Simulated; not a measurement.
Method: DFT PBE, scalar-relativistic, plane waves, PAW. Cutoff 420 eV, Γ-centred meshes of about 0.25 Å⁻¹ or finer for metals and 0.3 Å⁻¹ for insulators (2π included), Gaussian smearing. No spin polarisation.

All energies are static (0 K, no zero-point motion).

Two forms of Rb3Sc2N3 were relaxed alike.

A.

```xyz
8
Lattice="3.3987 1.9622 5.9941 -3.3987 1.9622 5.9941 0.0000 -3.9245 5.9941" Properties=species:S:1:pos:R:3 pbc="T T T"
Rb    0.0000    0.0000    8.9911
Rb    0.0000    0.0000    1.5602
Rb    0.0000    0.0000   16.4220
Sc    0.0000    0.0000   12.4136
Sc    0.0000    0.0000    5.5686
N     0.0000    1.9622    5.9941
N    -1.6993   -0.9811    5.9941
N     1.6993   -0.9811    5.9941
```

B.

```xyz
8
Lattice="7.0883 0.0000 0.0000 -3.5442 6.1387 0.0000 0.0000 0.0000 4.6315" Properties=species:S:1:pos:R:3 pbc="T T T"
Rb    1.9540    0.0000    2.3157
Rb    2.5672    4.4465    2.3157
Rb   -0.9770    1.6922    2.3157
Sc    0.0000    4.0924    0.0000
Sc    3.5442    2.0462    0.0000
N     3.8511    0.0000    0.0000
N     1.6186    2.8035    0.0000
N    -1.9256    3.3352    0.0000
```

Task: Which would you expect to be lower, and how large is the difference?

Result: They are level within the accuracy (3 meV/atom apart, with B the lower in these runs). A has space group R-3m (No. 166), 30.0 Å³/atom and no gap on its mesh; B has space group P-62m (No. 189), 25.2 Å³/atom and a gap of 0.05 eV. Counting N atoms around Rb and Sc (those within 1.25 times the shortest such distance or 1.15 times the sum of covalent radii, 1.27 where that leaves under three; a plus sign parts nearer from farther groups; the shortest distance is added where it exceeds 1.18 times the sum of covalent radii; a slash parts the counts of unlike sites), A has Rb 6 from 3.6 Å/6 from 3.7 Å, Sc 3 and B has Rb 2+4, Sc 3. Both come from trial cells of a structure search, whose lowest cell (P-1, 33.4 Å³/atom) lies 0.36 eV/atom below the lower of the two.

For metals, differences of a few meV/atom aren't resolved. Trial moments fell under 0.15 μB along the way in R-3m; another start might hold them. Small gaps are read on the mesh alone, and bands can cross between its points. Cells relaxed within their symmetry can be saddle points. Some structure types and database cells were kept out of the candidates from the start, so a known form may be missing.

Wall times with 8 atoms in the input, where recorded: PBE single point (2 runs), 41 to 42 s each; PBE cell relaxation (3 runs), 2.5 to 6.3 min each. They ran on one thread of Arm Neoverse N1. Launch command: `dft run input.yaml --threads 1 --pin off --max-ram 2560MiB --backend cpu --events-out ev --progress --plain --runs-dir out`. The times give a sense of scale, and aren't a controlled comparison. The hosts were shared, and the program was a development build.
